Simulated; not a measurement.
ZnCl2, CdCl2 type, relaxed with r2SCAN+rVV10: 10 runs in a plane-wave code, each a construction of maximally localised Wannier functions. It is trigonal, R-3m (No. 166); conventional cell a = 3.535 Å, c = 17.423 Å, 20.96 Å³ an atom. Zn has 6 Cl at 2.45 Å; Cl has 3 Zn at 2.45 Å. These are computed values for a spin-unpolarised cell that may be hypothetical; none is a measurement.

```yaml
crystal:
  lattice:
    - [1.76772, 1.02059, 5.80769]
    - [-1.76772, 1.02059, 5.80769]
    - [0.00000, -2.04119, 5.80769]
  atoms:
    - { symbol: Zn, position: [0.00000, 0.00000, 0.00000] }
    - { symbol: Cl, position: [0.25514, 0.25514, 0.25514] }
    - { symbol: Cl, position: [0.74486, 0.74486, 0.74486] }
```

Windows count from the top of the filled bands; a dash means that no such window was set (without an outer window there is no disentanglement).

```
functional  SCF mesh  trial orbitals  functions   mesh  window (eV)  frozen (eV)  Ω total (Å²)  Ω invariant (Å²)  largest spread (Å²)  least projectability  interpolation miss of the model's filled bands (eV, to the nearest computed level)
       PBE     6×6×6      Cl s, Cl p          8  4×4×4            –            –         11.84             10.78                 1.50                  0.53                                                                               0.059
       PBE     6×6×6      Cl s, Cl p          8  8×8×8            –            –         13.15             12.22                 1.68                  0.53                                                                               0.004
       PBE     6×6×6      Zn d, Cl p         11  6×6×6            –            –         10.27             10.09                 1.43                  0.83                                                                               0.011
       PBE     6×6×6            Zn d          5  6×6×6            –            –          6.39              6.15                 1.34                  0.58                                                                               0.009
    r2SCAN     6×6×6      Cl s, Cl p          8  6×6×6            –            –         12.33             11.34                 1.57                  0.56                                                                               0.009
     HSE06     6×6×6      Cl s, Cl p          8  6×6×6            –            –          9.80              8.80                 1.23                  0.81                                                                                   –
     HSE06     6×6×6      Zn d, Cl p         11  6×6×6            –            –          9.94              9.78                 1.38                  0.85                                                                                   –
```

Question: Estimate from these rows what the further settings give.
```json
{"functional": "PBE", "SCF mesh": "6×6×6", "trial orbitals": "Cl p", "functions": "6", "mesh": "6×6×6", "window (eV)": "–", "frozen (eV)": "–"}
{"functional": "r2SCAN", "SCF mesh": "6×6×6", "trial orbitals": "Zn d", "functions": "5", "mesh": "6×6×6", "window (eV)": "–", "frozen (eV)": "–"}
{"functional": "PBE", "SCF mesh": "6×6×6", "trial orbitals": "Cl s, Cl p", "functions": "8", "mesh": "6×6×6", "window (eV)": "–", "frozen (eV)": "–"}
```

Answer:
```csv
functional,SCF mesh,trial orbitals,functions,mesh,window (eV),frozen (eV),Ω total (Å²),Ω invariant (Å²),largest spread (Å²),least projectability,"interpolation miss of the model's filled bands (eV, to the nearest computed level)"
PBE,6×6×6,Cl p,6,6×6×6,–,–,12.85,12.64,2.14,0.53,0.012
r2SCAN,6×6×6,Zn d,5,6×6×6,–,–,6.08,5.88,1.24,0.61,0.007
PBE,6×6×6,"Cl s, Cl p",8,6×6×6,–,–,12.78,11.80,1.63,0.53,0.011
```

A dash in the last column means that the miss wasn't evaluated.

For Cl s, Cl p with PBE the spread goes 11.84 Å² (4×4×4), 12.78 Å² (6×6×6), 13.15 Å² (8×8×8): finite differences on a coarse mesh understate it.

Cost: 10 timed runs behind this (inputs of 3 atoms) took 1.4 s to 5.4 min of wall time each (median 2.9 s), on 4 threads of Intel Xeon Platinum 8375C (Ice Lake). Launch command: `dft run input.yaml --threads 4 --pin off --max-ram 3686MiB --backend cpu --events-out ev --progress --plain --runs-dir out`. The hosts were shared, and the program was a development build.
